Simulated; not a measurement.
The elements of this relaxed trial crystal are hidden behind letters.

```
lattice vectors (Å)
   2.7400   -3.8951    0.0000
   2.7400    3.8951    0.0000
   0.0000    0.0000    2.8337
fractional positions
X 0.0000 0.0000 0.0000
X 0.0000 0.5000 0.5000
X 0.5000 0.0000 0.5000
Z 0.5000 0.5000 0.0000
```

Computed with an electronic-structure code, DFT PBE, scalar-relativistic, plane waves, PAW. Plane waves to 420 eV, a 10×10×18 mesh through Γ for the 4-atom cell and 0.10 eV Gaussian smearing; no spin polarisation.

```
Space group                                 : Cmmm (No. 65)
Conventional cell                           : a = 5.480 Å, b = 7.790 Å, c = 2.834 Å
Volume per atom                             : 15.12 Å³
Density                                     : 3.97 g/cm³
Formation energy                            : −0.05 eV/atom
Gap on the 10×10×18 mesh of the 4-atom cell : 0 eV (a metal)
```

Energies are uncorrected and count from the elements' standard states at the same level.

Question: X is a p-block element of period 3 and Z is a d-block element of period 4. Which elements are they?

Answer: X = Al, Z = Cu, so the formula is Al3Cu. Density times volume gives a mean mass of 3.97 × 15.12/1.6605 = 36.1 u per atom, and this set has 36.1 u. Al on a site of symmetry mmm has 2 Cu at 2.74 Å and 10 Al at 2.77–2.83 Å; Al on a site of symmetry 2/m has 8 Al at 2.74–2.83 Å and 4 Cu at 2.77 Å; Cu is surrounded by 10 Al at 2.74–2.77 Å and 2 Cu at 2.83 Å. Other sets within the hints have nearly the same mass, so mass alone doesn't settle it; this one was computed.

A later test with randomly moved atoms came back to the same energy, though modes that don't fit the test's cell weren't probed.

Wall time of the runs with 4 atoms in the input, where recorded: PBE single point, 5.9 s; PBE cell relaxation, 8.3 min. They ran on one thread of Intel Xeon at 2.5 GHz (Skylake/Cascade Lake). Launch command: `dft run input.yaml --threads 1 --pin off --max-ram 2560MiB --backend cpu --events-out ev --progress --plain --runs-dir out`. This isn't a like-for-like benchmark. The hosts were shared with other jobs. The program was a development build.
